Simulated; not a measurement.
Relaxed sheet of WS$_{2}$ (a trial structure of the 1H type):

```
CELL_PARAMETERS angstrom
3.15948 0.00000 0.00000
-1.57974 2.73619 0.00000
0.00000 0.00000 32.00000
ATOMIC_POSITIONS crystal
W 0.00000 0.00000 0.50000
S 0.33333 0.66667 0.54925
S 0.33333 0.66667 0.45075
```

All numbers below come from DFT PBE+D3(BJ), scalar-relativistic, plane waves, PAW. Plane waves to 420 eV, a k mesh through Γ of 12×12×1 on the computed 3-atom cell and Gaussian smearing (0.02 eV); no spin polarisation. The sheet is isolated along c (Coulomb cut-off).

Atoms relax at each strain; stress is positive in compression. Unstrained: gap 1.92 eV, thickness 3.152 Å.

Question: Which strain in the plane gives ΔE (meV/cell) = 421.9, σxx (N/m) = -9.77, σyy (N/m) = -9.77?

Answer: Biaxial strain of +7 %. Stress that grows in proportion gives ΔE = ½σεA, with A = 8.64 Å² unstrained and both stresses added, so ε is about +8.0 %; negative stress means stretching. The gap is then 0.51 eV.

Spin-orbit coupling is left out, which matters for the bands of heavy elements. Gaps are read on the k points sampled, so a band crossing between them can be missed.

Wall-clock times with 3 atoms in the input, where recorded: PBE+D3(BJ) cell relaxation, 16 s; PBE+D3(BJ) relaxation (5 runs), 19 to 28 s each. They ran on one thread of Intel Xeon 6975P-C (Granite Rapids). This isn't a like-for-like benchmark. The hosts were shared, and the program was a development build.
